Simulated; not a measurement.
Runs of the program on ZnP. It takes space group Pm-3m (No. 221, cubic). Conventional cell: a = 3.419 Å, b = 3.419 Å, c = 3.419 Å, α = 90.00°, β = 90.00°, γ = 90.00°. Around Zn (site symmetry m-3m) lie 8 P at 2.96 Å. P (site symmetry m-3m) is surrounded by 8 Zn at 2.96 Å. The cell was built by a generator and needn't be a form met in nature.

```tsv
level	cutoff (eV)	gap on the mesh (eV)	pressure (GPa)
RPBE	420	none	-10.1
r2SCAN	500	none	(b)
PBE	420	none	-11.8
revPBE	420	none	-10.6
BLYP	420	none	(a)
```

Alike in all rows: task band structure; potentials or basis built-in PAW; no spin polarisation; cell as given; k mesh 8 × 8 × 8; smearing fermi-dirac 0.05 eV.

Estimate the missing entries.

(a) -6.6; (b) -13.4.

Caveats: the PAW data sets come from PBE, with cores solved anew for the run's functional, which leaves a small shift of forces and pressure (some runs).

A gap of «none» marks a metal or a gap under the smearing width.

Run times: 5 timed runs behind this (inputs of 2 atoms) took 1.2 to 3.4 s of wall time each (median 1.4 s), on 2 threads of Arm Neoverse V2. The hosts were shared, and the program was a development build.
